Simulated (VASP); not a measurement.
A run of VASP 6.6.1 is set up as follows.

File INCAR:

```
SYSTEM = GeSe
  PREC = Accurate
  ENCUT = 520
  EDIFF = 1E-6
  ISMEAR = 0
  SIGMA = 0.01
  LREAL = .FALSE.
  LASPH = .TRUE.
  NELM = 80
  ALGO = Normal
  ISIF = 2
  LWAVE = .FALSE.
  LCHARG = .TRUE.
  GGA = PS
  LELF = .TRUE.
  LVHAR = .TRUE.
  NBANDS = 17
```

File KPOINTS:

```
regular mesh
0
G
  12 12 12
  0 0 0
```

The input POSCAR:

```
GeSe
1.0
    0.0000000000      2.7805553106      2.7805553106
    2.7805553106      0.0000000000      2.7805553106
    2.7805553106      2.7805553106      0.0000000000
Ge Se
1 1
Direct
    0.0000000000      0.0000000000      0.0000000000
    0.5000000000      0.5000000000      0.5000000000
```

Potentials or basis: VASP PAW PBE potentials, release 64 (Ge_d, Se).

Command:

```console
$ cat potpaw_PBE.64/Ge_d/POTCAR potpaw_PBE.64/Se/POTCAR > POTCAR
$ mpirun -np 1 vasp_std > vasp.out
```

Q: What does it give for the band gap on the k mesh?

A: 0.30 eV, direct.

Q: Predict the pressure.

A: 0.2 GPa.

Caveat: the PAW data sets were made with another functional, which shifts forces and pressure a little. A k mesh can miss the band edges.

Run time: the PBEsol single point behind this (2 atoms in its input) took 23 s of wall time on one MPI rank of Intel Xeon 6975P-C (Granite Rapids). The host was shared with other jobs, which can slow a run.
